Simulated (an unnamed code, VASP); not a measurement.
Two plane-wave programs on CaO5

Contents of INCAR:

```
PREC = Accurate ; ENCUT = 600
EDIFF = 1E-7 ; ISMEAR = 0
SIGMA = 0.1 ; LREAL = F
LASPH = T ; NELM = 100
ALGO = Normal ; ISIF = 3
LWAVE = F ; LCHARG = F
GGA = PE ; IBRION = 2
NSW = 90 ; EDIFFG = -0.04
```

Contents of KPOINTS:

```
Automatic mesh
0
Gamma
  6 6 4
```

Contents of POSCAR:

```
CaO5
1.0
    4.7234248600      0.0000000000      0.0000000000
   -2.3617124300      4.0906059200      0.0000000000
    0.0000000000      0.0000000000      3.9394219400
Ca O
1 5
Direct
    0.0000000000      0.0000000000      0.0000000000
    0.3333333300      0.6666666700      0.0000000000
    0.6666666700      0.3333333300      0.0000000000
    0.5000000000      0.0000000000      0.5000000000
    0.5000000000      0.5000000000      0.5000000000
    0.0000000000      0.5000000000      0.5000000000
```

Input for the unnamed code:

```yaml
crystal:
  lattice:
    - [4.72342486, 0.0, 0.0]
    - [-2.36171243, 4.09060592, 0.0]
    - [0.0, 0.0, 3.93942194]
  atoms:
    - { symbol: Ca, position: [0.0, 0.0, 0.0] }
    - { symbol: O, position: [0.33333333, 0.66666667, 0.0] }
    - { symbol: O, position: [0.66666667, 0.33333333, 0.0] }
    - { symbol: O, position: [0.5, 0.0, 0.5] }
    - { symbol: O, position: [0.5, 0.5, 0.5] }
    - { symbol: O, position: [0.0, 0.5, 0.5] }
basis:
  ecutwfc: 420
kpoints:
  mp_grid: { grid: [6, 6, 4] }
hamiltonian:
  xc: pbe
scf:
  occupations: { method: gaussian, width: 0.1 }
  lower_state_search: "off"
output:
  forces: true
  stress: true
  eigenvalues: true
relax:
  adjacent_minimum: "off"
  f_tol: 0.04
  max_steps: 70
  cell: { stress_tol: 0.4 }
```

Change from the starting cell: species swapped into the CaPd5 type (P6/mmm, No. 191).

Alike in both runs: task relaxation of cell and atoms; functional PBE; k mesh 6 × 6 × 4; occupations gaussian, width 0.1 eV; no spin polarisation.

```csv
,VASP,unnamed code
version,VASP 6.6.1,unnamed code
potentials or method,"VASP PAW PBE potentials, release 64 (Ca_sv, O)","scalar-relativistic, plane waves, PAW"
plane-wave cutoff (eV),600,420
valence electrons in the cell,40,40
```

The unnamed code gave:

| Item | Value |
| --- | --- |
| gap on the k mesh at the Fermi level, each at its own relaxed structure (eV) | none |
| relaxed volume (Å³/atom) | 9.92 |
| relaxed cell length with the largest relative difference (Å) | 3.148 |
| energy change over the relaxation (meV/atom) | -234 |

Question: Which values does VASP return?

Answer: gap on the k mesh at the Fermi level, each at its own relaxed structure (eV): none; relaxed volume (Å³/atom): 9.89; relaxed cell length with the largest relative difference (Å): 3.139; energy change over the relaxation (meV/atom): -238.

A gap of «none» marks a metal or a gap that the smearing closes.

Caveats: the k mesh is coarse (spacing up to 0.40 Å⁻¹), so the values aren't converged; the volume moved by over 15 %.

How long it took:

|  | unnamed code | VASP |
| --- | --- | --- |
| wall time | 22 s | not given |
| run on | 1 thread | 1 core |
| processor | Intel Xeon Platinum 8259CL (Skylake/Cascade Lake) | Intel Xeon Platinum 8559C (Emerald Rapids) |
| launch command | `dft run input.yaml --threads 1 --pin off --max-ram 2048MiB --backend cpu --events-out ev --progress --plain --runs-dir out` | `mpirun -np 1 vasp_std > vasp.out` |

Each run was timed once on a host shared with other jobs, which can slow it. The unnamed code's time covers its whole relaxation, of 9 steps. The unnamed code was a development build. These times show the scale of the cost.
